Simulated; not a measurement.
## KMnF3, a known structure type with other elements, at an estimated volume

```yaml
crystal:
  lattice:
    - [4.38228, 0.00000, 0.00000]
    - [0.00000, 4.38228, 0.00000]
    - [0.00000, 0.00000, 4.38228]
  atoms:
    - { symbol: Mn, position: [0.00000, 0.00000, 0.00000] }
    - { symbol: F, position: [0.50000, 0.00000, 0.00000] }
    - { symbol: F, position: [0.00000, 0.50000, 0.00000] }
    - { symbol: F, position: [0.00000, 0.00000, 0.50000] }
    - { symbol: K, position: [0.50000, 0.50000, 0.50000] }
```

Level: PBE, collinear spin; 420 eV; 6×6×6 Γ-centred mesh; fermi-dirac occupations (width 0.1 eV); the program, fixed geometry.

Magnetic state (reached from a saved solution, and it need not be the lowest): Mn1 up.

- Electronic structure: The gap is 1.50 eV, indirect or between spins (the least direct gap found is 3.32 eV).
- Band edges: Within 0.7 eV of the edges, the states project mainly on Mn d (70 %) and F p (28 %) below the gap and on Mn d (49 %), K s (24 %) and Mn s (16 %) above it.
- Contacts: Mn–F at 2.19 Å: least valence density 0.33 e/Å³ and ELF 0.09 there. K–F at 3.10 Å: least valence density 0.04 e/Å³ and ELF 0.01 there, a closed-shell (ionic or weak) contact. These are pseudo-fields; inside the PAW spheres they differ from the all-electron ones.
- Moments: Mn1 +4.67 μB of spin moment in Bader basins; net size 5.00 μB a cell.

Origin: a known structure type with other elements, at an estimated volume, so it need not be a known compound.

Run time: the run behind this (5 atoms in its input) took 27 s (wall time) on one thread (processor not recorded). The program was a development build.
